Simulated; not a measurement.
# AgSbCl6 in 7 trial structures

AgSbCl6 was placed in 7 structures, borrowed from other compounds or built from prototypes, and relaxed with PBEsol and then r2SCAN+rVV10, symmetry kept. Energies are static, from a final single point; gaps are the least over its mesh and special points. All cells are spin-unpolarised, without nuclear motion, and some may be hypothetical.

```
                 start  ends in  volume (Å³/atom)  energy, r2SCAN+rVV10 (meV/atom)  gap, r2SCAN+rVV10 (eV)    shaken (PBEsol)
  KCrF6 type (No. 148)      R-3             27.02                               28                    1.62  returns (8 atoms)
AlSiNi6 type (No. 123)   P4/mmm             21.44                              705                   metal         not tested
 MgZrF6 type (No. 225)    Fm-3m             31.97                              112                    0.03       falls 66 meV
TaNbAl6 type (No. 123)   P4/mmm             21.44                              672                   metal      falls 447 meV
  LiVF6 type (No. 225)    Fm-3m             31.97                              112                    0.03       falls 66 meV
 MgTiF6 type (No. 148)      R-3             24.76                                0                    1.27  returns (8 atoms)
 LaAlH6 type (No. 166)     R-3m             30.85                               54                    1.09        falls 3 meV
```
Energies count from the lowest cell; the last column tells what a randomly displaced small cell does when relaxed without symmetry, which tests only the distortions that fit it.

Of the symmetric cells the lowest is the one started from MgTiF6 type (No. 148), which ends in R-3 (No. 148), 28 meV an atom below the next (KCrF6 type (No. 148)). With PBEsol some shaken cells land within 15 meV an atom of the lowest symmetric one. Other structures, not tried here, could lie lower.

The start from MgZrF6 type (No. 225) relaxes into the same structure as LiVF6 type (No. 225). The cells shaken are PBEsol's, whose volumes can differ from those tabled by ten per cent. The falls are PBEsol's, in meV an atom on the shaken cell's own mesh; a cell that falls isn't a minimum, and its place in the table may change once it distorts.

The cells in order of energy (the first three):
- MgTiF6 type (No. 148): R-3, 24.76 Å³ an atom. Ag is surrounded by 6 Cl at 2.70 Å; Sb is surrounded by 6 Cl at 2.40 Å; Cl is surrounded by 1 Sb at 2.40 Å and 1 Ag at 2.70 Å.
- KCrF6 type (No. 148): R-3, 27.02 Å³ an atom. Ag is surrounded by 6 Cl at 2.79 Å; Sb is surrounded by 6 Cl at 2.40 Å; Cl is surrounded by 1 Sb at 2.40 Å and 1 Ag at 2.79 Å.
- LaAlH6 type (No. 166): R-3m, 30.85 Å³ an atom. Ag is surrounded by 6 Cl at 2.80 Å; Sb is surrounded by 6 Cl at 2.39 Å; Cl is surrounded by 1 Sb at 2.39 Å and 1 Ag at 2.80 Å.

The lowest symmetric cell:
```xyz
8
Lattice="3.1337 1.8093 5.8227 -3.1337 1.8093 5.8227 0.0000 -3.6185 5.8227" Properties=species:S:1:pos:R:3 pbc="T T T"
Ag    0.0000    0.0000    8.7341
Sb    0.0000    0.0000    0.0000
Cl   -1.0561    1.9605   10.2612
Cl    2.2259   -0.0656   10.2612
Cl    1.1698    1.8949    7.2070
Cl   -2.2259    0.0656    7.2070
Cl    1.0561   -1.9605    7.2070
Cl   -1.1698   -1.8949   10.2612
```

No spin-orbit coupling is included; it can move band edges with weight on the heavy atoms by tenths of an eV.

Wall time of the runs with 8 atoms in the input: r2SCAN+rVV10 single point (7 runs), 11 to 29 s each; PBEsol relaxation (13 runs), 8.3 s to 3.9 min each; r2SCAN+rVV10 relaxation (7 runs), 30 to 90 s each. They ran on 4 threads of various Arm Neoverse and Intel Xeon processors. Launch command: `dft run input.yaml --threads 4 --pin off --max-ram 4608MiB --backend cpu --events-out ev --progress --plain --runs-dir out`. The times give a sense of scale, and aren't a controlled comparison. The hosts were shared, so the times are rough. The program was a development build.
